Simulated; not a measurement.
The calculation used an electronic-structure code, DFT PBE, scalar-relativistic, plane waves, PAW. All cells share a 420 eV cutoff and Γ-centred k meshes spaced at most about 0.3 Å⁻¹ (2π included). No spin polarisation.

Temperature and zero-point effects are left out.

**Question.** Which of these relaxed structures of MgCd₃S₄ is the lowest in energy?
A. Space group P-43m (No. 215), cubic, a = 5.867 Å. Around Mg lie 4 S at 2.47 Å; Cd is surrounded by 4 S at 2.56 Å; S has 1 Mg at 2.47 Å and 3 Cd at 2.56 Å.
B. Space group P4/mmm (No. 123), tetragonal, a = 3.844 Å, c = 10.894 Å. Around Mg lie 6 S at 2.66–2.72 Å; Cd on a site of symmetry 4/mmm is surrounded by 6 S at 2.72–2.79 Å; Cd on a site of symmetry 4mm is surrounded by 6 S at 2.69–2.75 Å; S on a site of symmetry 4mm is surrounded by 1 Mg at 2.66 Å and 5 Cd at 2.72–2.79 Å; 2 more sites not described.

**Answer.** A. The other, B, lies 112 meV/atom higher. Counting S atoms around Cd and Mg (those within 1.25 times the shortest such distance or 1.15 times the sum of covalent radii): A has Mg 4, Cd 4; B has Mg 6, Cd 6. Both come from invented guesses. Shaken at random and relaxed again, A came back. Shaken at random and relaxed again, B came back.

Cells without such a test can be saddle points. Some candidate types were left out of the draw beforehand, so a known form may be missing.
